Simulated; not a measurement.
# SiC: phonons with LDA

SiC:

```
CELL_PARAMETERS angstrom
0.00000 2.41751 2.41751
2.41751 0.00000 2.41751
2.41751 2.41751 0.00000
ATOMIC_POSITIONS crystal
Si 0.00000 0.00000 0.00000
C 0.50000 0.50000 0.50000
```

The cell was built by a generator and needn't be a form met in nature.

* Program: an electronic-structure code
* Task: phonons
* Functional: LDA
* Potentials or basis: built-in PAW
* Cutoff: 420 eV (not typed: the program's choice for these potentials)
* k mesh: 7 × 7 × 7
* Occupations: fermi-dirac, width 0.05 eV
* Spin: no spin polarisation

```
Band gap on the k mesh        : none (metal or under the smearing width)
Highest phonon frequency at Γ : 0 cm⁻¹
Most unstable mode            : 375i cm⁻¹
```

Levels at points of the mesh, in eV from the Fermi level:
```
           k point  band 2  band 3  band 4  band 5  band 6  band 7
(0.00, 0.00, 0.00)    0.05    0.05    0.05    0.29    7.43    7.43
```

Phonon frequencies in cm⁻¹ (negative: imaginary):
```csv
q point,frequencies
"(0.000, 0.000, 0.000)",-375 -375 -375 0 0 0
```

Run time: 1.5 s on 2 threads of Arm Neoverse V1, on a shared host, peak memory 0.31 GiB.

Caveat: some modes are imaginary.
